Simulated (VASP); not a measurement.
# AlCl: screened Coulomb integrals of an active space by constrained RPA: how much room the molecule needs

AlCl, molecule in box, 2 atoms in the cell. PBE, constrained RPA for the effective Coulomb interaction; PAW potentials Al_GW, Cl_GW (PBE set).

| Room added around the molecule (Å) | Empty bands asked for | Screened Coulomb integral, mean over all pairs of target states (eV) | Bare Coulomb integral, mean over all pairs (eV) | Time (s) |
|---|---|---|---|---|
| 5 | 53 | 6.49 | 9.18 | 8.3 |
| 7 | 134 | 6.71 | 8.27 | 16 |
| 9 | 271 | 6.69 | 7.87 | 40 |
| 11 | 478 | 6.65 | 7.71 | 130 |

Limits: bands 6 and 7 have equal energies, and equal levels are mixed arbitrarily, so single integrals with them aren't fixed.

## Input of the first row

INCAR.step1:
```
  ENCUT = 350
  PREC = Accurate
  ISMEAR = -1
  SIGMA = 0.02
  LASPH = True
  EDIFF = 1E-7
  GGA = PE
  ALGO = Normal
  NELM = 150
  LWAVE = True
  LCHARG = False
```

INCAR.step2, as INCAR.step1 but for:
```
- NELM = 150
+ NELM = 40
+ NELMIN = 12
+ NBANDS = 58
+ LOPTICS = True
```

INCAR.step3:
```
  ENCUT = 350
  PREC = Accurate
  ISMEAR = -1
  SIGMA = 0.02
  LASPH = True
  GGA = PE
  ALGO = CRPA
  NBANDS = 64
  ENCUTGW = 80
  PRECFOCK = Fast
  LOCALIZED_BASIS = BLOCH
  LWAVE = False
  LCHARG = False
  NCRPA_BANDS = 5 6 7
  NTARGET_STATES = 5 6 7
```

KPOINTS:
```
k-points
0
Gamma
  1 1 1
```

POSCAR:
```
AlCl
1.0
    5.0000000000      0.0000000000      0.0000000000
    0.0000000000      5.0000000000      0.0000000000
    0.0000000000      0.0000000000      7.1300000000
Al Cl
1 1
Direct
    0.5000000000      0.5000000000      0.3506232100
    0.5000000000      0.5000000000      0.6493767900
```

Commands (each step's output is kept before the next begins):
```
cat potpaw_PBE.64/Al_GW/POTCAR potpaw_PBE.64/Cl_GW/POTCAR > POTCAR
cp INCAR.step1 INCAR
mpirun -np 8 vasp_std > vasp.out
cp INCAR.step2 INCAR
mpirun -np 8 vasp_std > vasp.out
cp INCAR.step3 INCAR
mpirun -np 8 vasp_std > vasp.out
```

VASP 6.6.1 took 8.3 s on 8 cores (Intel Xeon Platinum 8488C (Sapphire Rapids)), a shared host.
